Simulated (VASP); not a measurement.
# GaP: G0W0 on PBE, by k mesh and long-wave term of the screening

GaP, F-43m (no. 216), 2 atoms in the cell. PBE, GW; PAW potentials Ga_d_GW, P_GW (PBE set).

| k mesh | Long-wave term of the screening | Quasiparticle gap on the mesh (eV) | Gap of the starting point on the mesh (eV) | Quasiparticle gap at the zone centre (eV) | Starting gap at the zone centre (eV) | Correction of the gap between the band edges on the mesh (eV) |
|---|---|---|---|---|---|---|
| 3 × 3 × 3 | perturbation theory (k.p) | 2.27 | 1.70 | 2.73 | 1.80 | 0.57 |
| 3 × 3 × 3 | finite differences along k (LPEAD) | ? | ? | ? | ? | ? |
| 4 × 4 × 4 | perturbation theory (k.p) | 2.10 | 1.63 | 2.74 | 1.82 | 0.47 |
| 4 × 4 × 4 | finite differences along k (LPEAD) | 2.24 | 1.63 | 2.87 | 1.82 | 0.61 |
| 6 × 6 × 6 | perturbation theory (k.p) | 2.15 | 1.65 | 2.75 | 1.82 | 0.50 |
| 6 × 6 × 6 | finite differences along k (LPEAD) | 2.19 | 1.65 | 2.79 | 1.82 | 0.54 |

What would be expected in the open row?

Answer: Quasiparticle gap on the mesh (eV): 2.53, Gap of the starting point on the mesh (eV): 1.70, Quasiparticle gap at the zone centre (eV): 2.98, Starting gap at the zone centre (eV): 1.80, Correction of the gap between the band edges on the mesh (eV): 0.83.

Limits: rows 1, 2: the gaps are those between levels on the mesh, so a band edge that lies off it isn't seen; an odd mesh misses the points of the zone boundary, where band edges often lie; rows 3, 4, 5, 6: the gaps are those between levels on the mesh, so a band edge that lies off it isn't seen.

## Input of the first row

INCAR.step1:
```
SYSTEM = GaP
PREC = Accurate ; ENCUT = 500
ISMEAR = 0 ; SIGMA = 0.05
LASPH = .TRUE. ; LREAL = .FALSE.
GGA = PE ; ALGO = Normal
EDIFF = 1E-8 ; NELM = 150
LWAVE = .TRUE. ; LCHARG = .FALSE.
KPAR = 4
```

INCAR.step2, as INCAR.step1 but for:
```
- ALGO = Normal
- NELM = 150
+ ALGO = Exact
+ NELM = 1
+ ISTART = 1
+ NBANDS = 116
+ LOPTICS = .TRUE.
```

INCAR.step3:
```
SYSTEM = GaP
PREC = Accurate ; ENCUT = 500
ISMEAR = 0 ; SIGMA = 0.05
LASPH = .TRUE. ; LREAL = .FALSE.
GGA = PE ; ALGO = EVGW0
NBANDS = 116 ; NBANDSGW = 13
ENCUTGW = 130 ; NOMEGA = 50
PRECFOCK = Fast ; ISTART = 1
LWAVE = .FALSE. ; LCHARG = .FALSE.
NELMGW = 1 ; OMEGAMAX = 20
KPAR = 4
```

KPOINTS:
```
k-points
0
Gamma
  3 3 3
```

POSCAR:
```
GaP
1.0
    0.0000000000      2.7252500000      2.7252500000
    2.7252500000      0.0000000000      2.7252500000
    2.7252500000      2.7252500000      0.0000000000
Ga P
1 1
Direct
    0.0000000000      0.0000000000      0.0000000000
    0.7500000000      0.7500000000      0.7500000000
```

Commands (each step's output is kept before the next begins):
```
cat potpaw_PBE.64/Ga_d_GW/POTCAR potpaw_PBE.64/P_GW/POTCAR > POTCAR
cp INCAR.step1 INCAR
mpirun -np 4 vasp_std > vasp.out
cp INCAR.step2 INCAR
mpirun -np 4 vasp_std > vasp.out
cp INCAR.step3 INCAR
mpirun -np 4 vasp_std > vasp.out
```

Changes of the last row against the first:
```
(step 2)
+ LPEAD = True
(KPOINTS)
-  3 3 3
+  6 6 6
```

VASP 6.6.1 took 26 s on 4 cores (AMD EPYC 7R13 (Zen 3)), a shared host.
